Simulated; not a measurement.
Theory: DFT PBE, scalar-relativistic, plane waves, PAW. All cells share a 420 eV cutoff and Γ-centred k meshes spaced about 0.3 Å⁻¹ or finer (0.25 for metals, 2π included). No spin polarisation in the final relaxations.

Temperature and zero-point effects are left out. All come from trial cells, and lower structures may exist.

Task: Which of these relaxed structures of Ga₂SnSe₄ is the lowest in energy?
A.

```
Ga Sn Se
1.0
     6.60329    0.00000    0.00000
     0.00000    3.87706    0.00000
    -2.01376    0.00000    6.79223
Ga Sn Se
2 1 4
Direct
  0.00000 0.00000 0.00000
  0.50000 0.50000 0.00000
  0.50000 0.00000 0.50000
  0.75904 0.50000 0.77703
  0.26503 0.00000 0.79054
  0.24096 0.50000 0.22297
  0.73497 0.00000 0.20946
```

B.

```
Ga Sn Se
1.0
    -3.95786    3.95786    3.16439
     3.95786   -3.95786    3.16439
     3.95786    3.95786   -3.16439
Ga Sn Se
2 1 4
Direct
  0.25000 0.75000 0.50000
  0.75000 0.25000 0.50000
  0.50000 0.50000 0.00000
  0.84124 0.32422 0.16546
  0.67578 0.84124 0.51701
  0.32422 0.15876 0.48299
  0.15876 0.67578 0.83454
```

C.

```
Ga Sn Se
1.0
    -3.83083    3.83083    3.14666
     3.83083   -3.83083    3.14666
     3.83083    3.83083   -3.14666
Ga Sn Se
2 1 4
Direct
  0.00000 0.50000 0.50000
  0.50000 0.00000 0.50000
  0.00000 0.00000 0.00000
  0.07645 0.92355 0.50000
  0.42355 0.57645 0.50000
  0.92355 0.42355 0.84710
  0.57645 0.07645 0.15290
```

Result: C. It has space group I422 (No. 97); the next, B, with space group I4/m (No. 87), lies 52 meV/atom higher. Counting Se atoms around Ga and Sn (those within 1.25 times the shortest such distance or 1.15 times the sum of covalent radii, 1.27 where that leaves under three; the shortest distance is added where it exceeds 1.18 times the sum of covalent radii), the lowest has Ga 4, Sn 8 from 3.2 Å and the next has Ga 4, Sn 4.

With atoms moved at random, I422 (by 13 meV/atom) fell into a lower structure. Without a clear test, and held by symmetry: I4/m and P2/m. Some types were kept out of the candidates beforehand, so the set may lack a known form.

Run times: 6 of the runs behind this (PBE cell relaxation; inputs of 7 atoms) took 42 s to 7.7 min of wall time each (median 85 s), on one thread of Intel Xeon Platinum 8259CL (Skylake/Cascade Lake). Launch command: `dft run input.yaml --threads 1 --pin off --max-ram 2560MiB --backend cpu --events-out ev --progress --plain --runs-dir out`. The hosts were shared, and the program was a development build.
